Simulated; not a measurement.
**A sheet of Ge under strain**

A free-standing layer, 2 atoms in a cell of 4.022 × 4.022 Å at 120° (honeycomb type), 0.68 Å between its outer nuclei, built from a prototype, its stability not tested in these runs. The program: PBE+D3(BJ), PAW, 420 eV, 12×12×1 mesh. It is strained by x per cent equally along both axes, atoms relaxed; y is the tensile stress along x per length. The small cell can't ripple, as a free sheet would under compression.

```
x (%) y (N/m) vacuum level over E_F (eV)
 -4.0    -2.98                        4.39
 -2.0    -1.43                        4.45
  0.0     0.02                        4.47
  2.0        ?                           ?
  4.0     2.02                        4.52
  7.0     3.04                        4.52
```

Task: Fit y = c1 x + c2 x² to the other rows, give the stiffness, and predict the missing row.

Result: Least squares on the rows shown. y = 0.6322 x − 0.02865 x². The stiffness C11 + C12 is 100 c1 = 63 N/m, and the parabola would peak at x = 11 %, far outside the rows, so that is no strength. At x = 2.0 the fit asked for gives 1.15 N/m. The run gave 1.20 N/m, so the fit is 0.05 N/m too low, within twice the rms miss on the fitted rows (0.03 N/m).

In the withheld run the vacuum level lies 4.47 eV over E_F.

Wall times with 2 atoms in the input, where recorded: PBE+D3(BJ) relaxation (5 runs), 25 to 41 s each on one thread (processor not recorded); PBE+D3(BJ) cell relaxation, 2.1 min on one thread of Intel Xeon at 2.5 GHz (Skylake/Cascade Lake). The times give a sense of scale, and aren't a controlled comparison. Some hosts were shared, so the times are rough. The program was a development build.
